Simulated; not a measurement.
Migration: Mg started in the widest void in zincblende BeTe, 65 atoms, charge +2

Theory: DFT, PBEsol, PAW, plane waves.

Command:

```sh
dft run in.yaml --threads 8 --pin off --max-ram 118750MiB --runs-dir r --events-out ev --progress --plain --backend cuda --devices 0, --max-vram 170GiB
```

The input less its lattice and atoms:

```yaml
crystal:
  symmetry: { detect: false }
kpoints:
  mp_grid: { grid: [1, 1, 1], shift: [0.25, 0.25, 0.25] }
hamiltonian:
  xc: pbesol
total_charge: 2
scf:
  occupations: { method: fermi_dirac, width: 0.01 }
neb:
  images: 5
  f_tol: 0.06
  max_iterations: 90
  relax_end_points: true
```

First end, relaxed:

```
Be Te Mg
1.0
    11.20944    0.00000    0.00000
     0.00000   11.20944    0.00000
     0.00000    0.00000   11.20944
Be Te Mg
32 32 1
Direct
  0.99851 0.99848 0.99844
  0.99858 0.99857 0.49920
  0.99855 0.49927 0.99850
  0.99789 0.50295 0.50294
  0.49928 0.99858 0.99852
  0.50297 0.99783 0.50293
  0.50300 0.50297 0.99788
  0.50822 0.50819 0.50823
  0.24592 0.24591 0.99693
  0.24258 0.24250 0.50678
  0.25000 0.75096 0.99835
  0.24674 0.75226 0.50317
  0.75097 0.24997 0.99837
  0.75228 0.24671 0.50317
  0.75058 0.75057 0.99901
  0.75158 0.75155 0.49953
  0.24592 0.99686 0.24589
  0.24999 0.99843 0.75088
  0.24247 0.50682 0.24249
  0.24675 0.50318 0.75231
  0.75093 0.99845 0.24992
  0.75055 0.99907 0.75049
  0.75233 0.50322 0.24666
  0.75154 0.49959 0.75149
  0.99691 0.24592 0.24587
  0.99845 0.24998 0.75088
  0.99843 0.75094 0.24991
  0.99910 0.75055 0.75049
  0.50683 0.24247 0.24257
  0.50323 0.24672 0.75231
  0.50324 0.75231 0.24668
  0.49961 0.75152 0.75151
  0.12356 0.12354 0.12357
  0.12168 0.12168 0.62829
  0.12166 0.62838 0.12158
  0.12439 0.62596 0.62598
  0.62835 0.12169 0.12163
  0.62596 0.12437 0.62597
  0.62605 0.62603 0.12432
  0.62949 0.62948 0.62941
  0.37440 0.37435 0.11964
  0.37559 0.37558 0.63033
  0.37511 0.87483 0.12444
  0.37534 0.87522 0.62558
  0.87484 0.37509 0.12444
  0.87524 0.37533 0.62558
  0.87493 0.87496 0.12487
  0.87540 0.87540 0.62538
  0.37433 0.11957 0.37434
  0.37507 0.12450 0.87482
  0.37564 0.63029 0.37552
  0.37536 0.62558 0.87525
  0.87482 0.12451 0.37507
  0.87497 0.12489 0.87490
  0.87529 0.62559 0.37531
  0.87537 0.62544 0.87532
  0.11964 0.37432 0.37433
  0.12449 0.37509 0.87484
  0.12448 0.87479 0.37508
  0.12489 0.87496 0.87489
  0.63035 0.37566 0.37555
  0.62562 0.37535 0.87524
  0.62562 0.87525 0.37531
  0.62543 0.87538 0.87533
  0.37517 0.37507 0.37516
```

The last end differs by the jump below and was relaxed too.

Atom 65 (Mg) jumps. The converged band:

| image | path length (Å) | energy (eV) | x of the mover (Å) | y (Å) | z (Å) |
| --- | --- | --- | --- | --- | --- |
| 0 | 0.00 | 0.000 | 4.205 | 4.204 | 4.205 |
| 1 | 0.54 | 0.297 | 3.970 | 3.970 | 3.969 |
| 2 | 1.09 | 0.989 | 3.676 | 3.676 | 3.676 |
| 3 | 1.63 | 1.339 | 3.371 | 3.371 | 3.371 |
| 4 | 2.04 | 1.164 | 3.142 | 3.142 | 3.142 |
| 5 | 2.45 | 0.879 | 2.935 | 2.934 | 2.934 |
| 6 | 2.86 | 0.773 | 2.783 | 2.783 | 2.782 |

Highest image (3):

```
Be Te Mg
1.0
    11.20944    0.00000    0.00000
     0.00000   11.20944    0.00000
     0.00000    0.00000   11.20944
Be Te Mg
32 32 1
Direct
  0.00081 0.00079 0.00076
  0.99743 0.99741 0.49907
  0.99743 0.49910 0.99738
  0.99000 0.51348 0.51345
  0.49911 0.99741 0.99738
  0.51350 0.98999 0.51345
  0.51350 0.51348 0.98995
  0.49880 0.49879 0.49876
  0.24894 0.24892 0.99354
  0.24404 0.24403 0.51542
  0.25011 0.75079 0.99812
  0.24946 0.75044 0.49993
  0.75080 0.25009 0.99812
  0.75046 0.24944 0.49993
  0.75236 0.75234 0.99910
  0.74925 0.74924 0.50120
  0.24894 0.99356 0.24890
  0.25011 0.99815 0.75076
  0.24404 0.51545 0.24400
  0.24946 0.49995 0.75041
  0.75080 0.99815 0.25007
  0.75236 0.99914 0.75231
  0.75046 0.49995 0.24941
  0.74926 0.50123 0.74922
  0.99358 0.24892 0.24890
  0.99817 0.25009 0.75076
  0.99817 0.75079 0.25007
  0.99915 0.75234 0.75231
  0.51547 0.24403 0.24400
  0.49997 0.24944 0.75041
  0.49997 0.75044 0.24941
  0.50125 0.74924 0.74922
  0.12904 0.12903 0.12900
  0.12003 0.12001 0.62893
  0.12003 0.62896 0.11999
  0.12657 0.62911 0.62909
  0.62897 0.12001 0.11999
  0.62913 0.12655 0.62909
  0.62913 0.62911 0.12653
  0.62381 0.62380 0.62377
  0.38283 0.38281 0.10511
  0.37445 0.37443 0.62515
  0.37547 0.87360 0.12384
  0.37538 0.87327 0.62678
  0.87362 0.37545 0.12384
  0.87329 0.37536 0.62678
  0.87678 0.87676 0.12547
  0.87433 0.87432 0.62571
  0.38283 0.10514 0.38278
  0.37547 0.12388 0.87358
  0.37445 0.62518 0.37441
  0.37538 0.62680 0.87325
  0.87362 0.12388 0.37542
  0.87678 0.12550 0.87673
  0.87329 0.62680 0.37534
  0.87433 0.62574 0.87429
  0.10515 0.38281 0.38278
  0.12389 0.37545 0.87358
  0.12389 0.87360 0.37542
  0.12552 0.87676 0.87673
  0.62520 0.37444 0.37441
  0.62682 0.37536 0.87325
  0.62682 0.87327 0.37534
  0.62576 0.87432 0.87429
  0.30075 0.30073 0.30070
```

Q: What are the barriers forward and back?

A: 1.339 eV forward and 0.566 eV back, at the single k point (¼, ¼, ¼) without its symmetry partners and without charge corrections. The two differ because the ends are different sites or relaxed into different distortions; from the lower end the barrier is the larger one. The one k point singles out an axis, so the ends can be distorted along it and jumps that symmetry makes equal can differ. The highest image climbed; that it is a first-order saddle isn't proved.

Time: 26 s of wall time on one NVIDIA GB200 with 8 processor threads, on a host shared with other runs; peak host memory 2.8 GiB.
